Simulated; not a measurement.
Theory: DFT PBE, scalar-relativistic, plane waves, PAW. Plane waves to 420 eV, an 8×6×6 mesh through Γ for the 8-atom cell and 0.02 eV Gaussian smearing; no spin polarisation.

Formation energies are uncorrected and count from the elements' standard states at the same level.

Question: Give a relaxed trial structure of an orthorhombic narrow-gap semiconductor that holds Cd and 2 more elements, with a gap near 0.3 eV, a formation energy near −0.49 eV/atom and about 35 Å³ per atom, in a cell of 8 atoms.

Answer: Cd₄Te₃Se, space group Amm2 (No. 38). Cd on a site of symmetry m has 1 Se at 2.72 Å and 3 Te at 2.85–2.86 Å; around Cd on a site of symmetry mm2 lie 2 Se at 2.75 Å and 2 Te at 2.88 Å; around Te on a site of symmetry mm2 lie 4 Cd at 2.83–2.86 Å; around Se lie 4 Cd at 2.72–2.75 Å; 2 more sites not described.

```
Cd Te Se
1.0
     4.60967    0.00000    0.00000
     0.00000    4.60886    6.50603
     0.00000   -4.60886    6.50603
Cd Te Se
4 3 1
Direct
  0.00000 0.48524 0.00619
  0.00000 0.00619 0.48524
  0.50000 0.00863 0.00863
  0.50000 0.49970 0.49970
  0.00000 0.62631 0.62631
  0.50000 0.62628 0.12354
  0.50000 0.12354 0.62628
  0.00000 0.12410 0.12410
```

The volume per atom is 34.56 Å³ and the density is 5.47 g/cm³. The energy over the elements is −0.495 eV/atom and the gap on the 8×6×6 mesh of the 8-atom cell is 0.33 eV.

The structure comes from a generated guess, relaxed at this level; another structure or a mixture of phases may lie lower. Other answers may fit too; this one was computed.

These runs have no spin–orbit coupling, which can matter for Te. Kohn–Sham gaps at this level usually fall short of measured ones. The missing spin–orbit coupling can work the other way here. The reference forms of Se and Te are held partly by dispersion forces, which this level lacks. Small gaps are read on the mesh alone, and bands can cross between its points. A later test with randomly moved atoms came back to the same energy, though modes that don't fit the test's cell weren't probed.

Wall times with 8 atoms in the input, where recorded: PBE single point, 1.8 s; PBE cell relaxation, 37 s. They ran on 4 threads of AMD EPYC 9R45 (Zen 5). Launch command: `dft run input.yaml --threads 4 --pin off --max-ram 8192MiB --backend cpu --events-out ev --progress --plain --runs-dir out`. This isn't a like-for-like benchmark. The hosts were shared with other jobs. The program was a development build.
